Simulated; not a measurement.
The cell is Al4SbN3, ordered on the zincblende lattice (I-42m) with 8 atoms a cell; cell and atoms were relaxed with r2SCAN. Space group I-42m (No. 121), tetragonal; a = 4.981 Å, c = 8.823 Å in the conventional setting, 13.68 Å³ an atom. N is surrounded by 4 Al at 2.00 Å; Al is surrounded by 3 N at 1.93–2.00 Å and 1 Sb at 2.48 Å; N is surrounded by 4 Al at 1.93 Å; Sb is surrounded by 4 Al at 2.48 Å.

```yaml
crystal:
  lattice:
    - [-2.49073, 2.49073, 4.41135]
    - [2.49073, -2.49073, 4.41135]
    - [2.49073, 2.49073, -4.41135]
  atoms:
    - { symbol: N, position: [0.25000, 0.75000, 0.50000] }
    - { symbol: Al, position: [0.85034, 0.44682, 0.00000] }
    - { symbol: N, position: [0.50000, 0.50000, 0.00000] }
    - { symbol: Al, position: [0.14966, 0.14966, 0.59648] }
    - { symbol: N, position: [0.75000, 0.25000, 0.50000] }
    - { symbol: Al, position: [0.44682, 0.85034, 0.00000] }
    - { symbol: Sb, position: [0.00000, 0.00000, 0.00000] }
    - { symbol: Al, position: [0.55318, 0.55318, 0.40352] }
```

3 runs of the program on this cell differ in the functional (and in the settings that go with it). Levels are in eV from each run's valence top; v1 is the last filled band, c1 the first empty one.

Run A, mean stress +3.0 GPa (compression positive):
```
point     v4     v3     v2     v1     c1    c2
    Γ  -3.50  -0.92  -0.57  -0.57  -0.54  3.07
    X  -2.26  -0.91  -0.63   0.00   2.24  2.60
    P  -2.56  -0.83  -0.63  -0.63   2.81  3.26
```

Run B, mean stress 0.0 GPa (compression positive):
```
point     v4     v3     v2     v1     c1    c2
    Γ  -3.59  -0.96  -0.61  -0.61  -0.27  3.60
    X  -2.39  -0.96  -0.64   0.00   2.76  2.94
    P  -2.68  -0.82  -0.64  -0.64   3.24  3.79
```

Run C, mean stress -0.8 GPa (compression positive):
```
point     v4     v3     v2     v1    c1    c2
    Γ  -3.97  -1.02  -0.63  -0.63  0.13  3.97
    X  -2.66  -1.01  -0.60   0.00  3.12  3.49
    P  -2.99  -0.77  -0.67  -0.67  3.77  4.19
```

Task: Match the runs to PBE, r2SCAN, HSE06.

Result: A is PBE, B is r2SCAN, C is HSE06. In order of the gap: PBE none (overlap 0.54), r2SCAN none (overlap 0.27), HSE06 0.13 eV. The stress vanishes for r2SCAN, which relaxed the cell.

The cell comes from a prototype generator: it can be a known phase or a hypothetical one. Spin polarisation is off.

No spin-orbit coupling is included; it can move band edges with weight on the heavy atoms by tenths of an eV.

The program warns that its thresholds are loose for a hybrid's stress.

Where bands overlap, v1 and c1 are numbered by the electron count and aren't everywhere filled or empty.

Overlapping bands make a metal at that level, for which these meshes are coarse; small forces, stresses and energy differences are uncertain.

The meshes of the hybrids are coarse, so their gaps aren't converged to the digits shown.

Wall times with 8 atoms in the input: PBE band structure, 12 s on 2 threads; r2SCAN single point, 14 s on 2 threads; r2SCAN relaxation, 25 s on 2 threads; PBE relaxation, 63 s on 2 threads; HSE06 single point, 66 s on one NVIDIA H100 GPU, with 2 threads. They ran on 2 threads of AMD EPYC 7R13 (Zen 3), plus one NVIDIA H100 GPU for one of the runs. This isn't a like-for-like benchmark. The hosts were shared, so the times are rough. The program was a development build.
